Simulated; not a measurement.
The calculation used an electronic-structure code, DFT PBE, scalar-relativistic, plane waves, PAW. All cells share a 420 eV cutoff and Γ-centred k meshes spaced about 0.3 Å⁻¹ or finer (0.25 for metals, 2π included). No spin polarisation in the final relaxations.

These are static total energies at zero pressure. All come from trial cells, and lower structures may exist.

Question: Order these relaxed structures of Tl4Te by energy, lowest first, with the energy over the lowest of them.
A.

```
Tl Te
1.0
     2.83243    1.63530    6.16524
    -2.83243    1.63530    6.16524
     0.00000   -3.27060    6.16524
Tl Te
4 1
Direct
  0.10489 0.10489 0.10489
  0.89511 0.89511 0.89511
  0.67388 0.67388 0.67388
  0.32612 0.32612 0.32612
  0.50000 0.50000 0.50000
```

B.

```
Tl Te
1.0
     4.18940    0.00000    0.00000
    -2.09470    3.62813    0.00000
     0.00000    0.00000   12.19914
Tl Te
4 1
Cartesian
  2.0947 1.2094 10.1562
  2.0947 1.2094 2.0429
  0.0000 2.4188 4.5315
  0.0000 2.4188 7.6676
  0.0000 0.0000 0.0000
```

C.

```
Tl Te
1.0
     4.30270    0.00000    0.00000
    -2.15135    3.72625    0.00000
     0.00000    0.00000   11.08569
Tl Te
4 1
Direct
  0.33333 0.66667 0.82156
  0.33333 0.66667 0.39390
  0.66667 0.33333 0.17844
  0.66667 0.33333 0.60610
  0.00000 0.00000 0.00000
```

D.

```
Tl Te
1.0
    -2.20798    2.20798    9.08685
     2.20798   -2.20798    9.08685
     2.20798    2.20798   -9.08685
Tl Te
4 1
Direct
  0.75000 0.25000 0.50000
  0.25000 0.75000 0.50000
  0.41238 0.41238 0.00000
  0.58762 0.58762 0.00000
  0.00000 0.00000 0.00000
```

Answer: A (0 meV/atom), C (71 meV/atom), D (114 meV/atom), B (124 meV/atom). Forms: A R-3m; C P-3m1; D I4/mmm; B P-6m2. Counting Tl atoms around Te (those within 1.25 times the shortest such distance or 1.15 times the sum of covalent radii; the shortest distance is added where it is long for a bond): A has Te 8; C has Te 6; D has Te 8 from 3.5 Å; B has Te 6.

The k mesh leaves some 4 meV/atom of noise in the energy of each metallic cell. These runs have no spin–orbit coupling, which can matter for Te and Tl. The R-3m cell has imaginary phonons, to 8i cm⁻¹ on its k mesh, which in a cell without a gap can be an artefact. Without a clear test, and held by symmetry: P-3m1, I4/mmm and P-6m2.

Some structure types and database cells were kept out of the candidates from the start, so a known form may be missing.

Time and hardware: 8 of the runs behind this (PBE cell relaxation; inputs of 5 atoms) took 17 s to 5.3 min of wall time each (median 1.7 min), on one thread of Arm Neoverse V1. Launch command: `dft run input.yaml --threads 1 --pin off --max-ram 2560MiB --backend cpu --events-out ev --progress --plain --runs-dir out`. The hosts were shared with other jobs. The program was a development build.
